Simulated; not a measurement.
Level of theory: DFT PBE, scalar-relativistic, plane waves, PAW. Settings: cutoff 420 eV, Γ-centred meshes spaced at most about 0.3 Å⁻¹ (2π included), Gaussian smearing. No spin polarisation.

These are static total energies at zero pressure.

Two forms of GaRhC₆N₆ were relaxed alike.

1. Space group Fm-3m (No. 225), cubic, a = 10.571 Å. Ga is surrounded by 6 C at 2.14 Å; Rh is surrounded by 6 N at 1.99 Å; C has 1 N at 1.16 Å and 1 Ga at 2.14 Å; N is surrounded by 1 C at 1.16 Å and 1 Rh at 1.99 Å.

2. Space group Fm-3m (No. 225), cubic, a = 10.404 Å. Around Ga lie 6 N at 2.04 Å; Rh has 6 C at 2.00 Å; C is surrounded by 1 N at 1.16 Å and 1 Rh at 2.00 Å; N is surrounded by 1 C at 1.16 Å and 1 Ga at 2.04 Å.

Question: Which placement of the atoms is lower in energy, and by how much?

Answer: Cell 2 is lower, by 237 meV/atom. The two share one framework of sites and differ in which element sits where. Cell 1 has space group Fm-3m (No. 225), 21.1 Å³/atom and a gap of 3.69 eV on its mesh; cell 2 has space group Fm-3m (No. 225), 20.1 Å³/atom and a gap of 5.07 eV. The shortest distance is 1.16 Å (C–N) in cell 1 and 1.16 Å (C–N) in cell 2. The denser one is the lower, and pressure would at first widen the difference. Even the lower one lies +0.21 eV/atom against the reference forms of the elements (uncorrected), so neither is stable at this level. Both come from invented guesses.

Kohn–Sham gaps at this level usually fall short of measured ones. Cells relaxed within their symmetry can be saddle points.
